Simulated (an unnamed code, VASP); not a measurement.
## Two plane-wave programs on SrTe

The input INCAR:

```
SYSTEM = SrTe
PREC = Accurate
ENCUT = 520
EDIFF = 1E-6
ISMEAR = -1
SIGMA = 0.02
LREAL = .FALSE.
LASPH = .TRUE.
NELM = 100
ALGO = Normal
ISIF = 2
LWAVE = .FALSE.
LCHARG = .FALSE.
GGA = PE
NBANDS = 15
```

The input KPOINTS:

```
regular mesh
0
G
  6 6 6
  0 0 0
```

Contents of POSCAR:

```
SrTe
1.0
    0.3103456624      3.8131774829      3.8131774829
    3.8131774829      0.3103456624      3.8131774829
    3.8131774829      3.8131774829      0.3103456624
Sr Te
1 1
Direct
    0.0082971760      0.0082971760      0.0082971760
    0.2417028240      0.2417028240      0.2417028240
```

Input for the unnamed code:

```yaml
crystal:
  lattice:
    - [0.3103456624, 3.8131774829, 3.8131774829]
    - [3.8131774829, 0.3103456624, 3.8131774829]
    - [3.8131774829, 3.8131774829, 0.3103456624]
  atoms:
    - { symbol: Sr, position: [0.008297176, 0.008297176, 0.008297176] }
    - { symbol: Te, position: [0.241702824, 0.241702824, 0.241702824] }
kpoints:
  mp_grid: { grid: [6, 6, 6] }
  band_path:
    path:
      - [0.0, 0.0, 0.0]
      - [-0.5, -0.5, 0.0]
      - [-0.375, -0.375, 0.25]
      - [-0.375, 0.0, 0.375]
      - [0.0, 0.0, 0.5]
      - [-0.5, -0.25, 0.25]
    npoints: 1
hamiltonian:
  xc: pbe
scf:
  occupations: { method: fermi_dirac, width: 0.02 }
  n_extra_bands: 4
output:
  forces: true
  stress: true
  eigenvalues: true
```

Change from the starting cell: epitaxial_111 strain -6.0%.

Alike in both runs: task single point; functional PBE; k mesh 6 × 6 × 6; occupations fermi-dirac, width 0.02 eV; no spin polarisation.

|  | VASP | unnamed code |
| --- | --- | --- |
| version | VASP 6.6.1 | unnamed code |
| potentials or method | VASP PAW PBE potentials, release 64 (Sr_sv, Te) | plane waves, PAW |
| plane-wave cutoff (eV) | 520 | 420 |
| valence electrons in the cell | 16 | 26 |

```csv
,VASP,unnamed code,unnamed code less VASP
gap on the k mesh at the Fermi level (eV),2.59,2.59,-0.002
pressure (GPa),1.3,1.2,-0.07
largest component of the traceless stress (GPa),0.48,0.49,+0.006
```

The two sets of potentials don't hold the same shells in valence.

Caveats: spin-orbit coupling is left out, which moves the levels of the heavy elements. A k mesh can miss the band edges.
